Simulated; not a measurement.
Level of theory: DFT PBE, scalar-relativistic, plane waves, PAW, and for the lanthanide a 4f-in-core norm-conserving potential. All cells share a 690 eV cutoff and Γ-centred k meshes spaced about 0.3 Å⁻¹ or finer (0.25 for metals, 2π included). No spin polarisation in the final relaxations.

Temperature and zero-point effects are left out. All come from trial cells, and lower structures may exist.

Task: These unrelaxed guesses for Ho2Te3 are each relaxed within their symmetry. Order them by the energy at which they end, lowest first.
A.

Space group P-4m2 (No. 115). a = 4.101 Å, b = 4.101 Å, c = 8.383 Å, α = 90.00°, β = 90.00°, γ = 90.00°
```
atom  site  symmetry       x       y       z
  Ho    2g      2mm. 0.5000  0.0000  0.2622
  Te    2g      2mm. 0.0000  0.5000  0.3653
  Te    1b      -4m2  0.5000  0.5000  0.0000
```

B.

Space group R-3m:H (No. 166). a = 4.201 Å, b = 4.201 Å, c = 29.037 Å, α = 90.00°, β = 90.00°, γ = 120.00°
```
atom  site  symmetry       x       y       z
  Ho    6c        3m  0.3333  0.6667  0.0675
  Te    3a       -3m  0.0000  0.0000  0.0000
  Te    6c        3m  0.0000  0.0000  0.2117
```

Result: A (ends in P-4m2, 0 meV/atom), B (ends in R-3m, tetradymite type, 15 meV/atom).

Weakly bound directions are ill-defined at this level, which has no dispersion term (R-3m), and this can change margins and order among such cells. These runs have no spin–orbit coupling, which can matter for Te. Cells relaxed within their symmetry can be saddle points. Some candidate types were left out of the draw beforehand, so a known form may be missing.

The lanthanide is trivalent by construction, without f bands, f moments or other valences.

Timing: 4 of the runs behind this (PBE cell relaxation; inputs of 5 atoms) needed 34 s to 2.9 min of wall time each, on one thread of Intel Xeon Platinum 8375C (Ice Lake). Launch command: `dft run input.yaml --threads 1 --pin off --max-ram 2816MiB --backend cpu --events-out ev --progress --plain --runs-dir out`. The hosts were shared with other jobs. The program was a development build.
